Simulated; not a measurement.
Level of theory: DFT PBE, scalar-relativistic, plane waves, PAW. Settings: cutoff 420 eV, Γ-centred meshes spaced at most about 0.3 Å⁻¹, and about 0.25 Å⁻¹ or finer for metals (2π included), Gaussian smearing. No spin polarisation.

All energies are static (0 K, no zero-point motion).

Two relaxed structures of Ti3Ge4:

A.

Space group Immm (No. 71). a = 3.558 Å, b = 3.677 Å, c = 18.442 Å, α = 90.00°, β = 90.00°, γ = 90.00°
```
atom  site  symmetry       x       y       z
  Ti    4i       mm2  0.5000  0.5000  0.6811
  Ti    2b       mmm  0.5000  0.0000  0.0000
  Ge    4j       mm2  0.5000  0.0000  0.5680
  Ge    4i       mm2  0.5000  0.5000  0.8241
```

B.

Space group P-3m1 (No. 164). a = 2.985 Å, b = 2.985 Å, c = 15.084 Å, α = 90.00°, β = 90.00°, γ = 120.00°
```tsv
atom	site	symmetry	x	y	z
Ti	2c	3m.	0.0000	0.0000	0.2174
Ti	1b	-3m.	0.0000	0.0000	0.5000
Ge	2d	3m.	0.3333	0.6667	0.3591
Ge	2d	3m.	0.6667	0.3333	0.9230
```

Question: Which would you expect to be lower, and how large is the difference?

Answer: B is lower, by 18 meV/atom. A has space group Immm (No. 71), 17.2 Å³/atom and no gap on its mesh; B has space group P-3m1 (No. 164), 16.6 Å³/atom and no gap. Counting Ge atoms around Ti (those within 1.25 times the shortest such distance or 1.15 times the sum of covalent radii, 1.27 where that leaves under three; a slash parts the counts of unlike sites), A has Ti 7/8 and B has Ti 6. A holds Ge–Ge pairs (shortest 2.51 Å); in B the shortest Ge–Ge distance is 2.89 Å, near bonding range too. The denser one is the lower, and pressure would at first widen the difference. Both come from invented guesses. The lowest form computed isn't among them: it has space group I4/mmm (No. 139), 16.3 Å³/atom and lies 26 meV/atom below the best shown.

For metals, differences of a few meV/atom aren't resolved. Cells relaxed within their symmetry can be saddle points. Some types were kept out of the candidates beforehand, so the set may lack a known form.
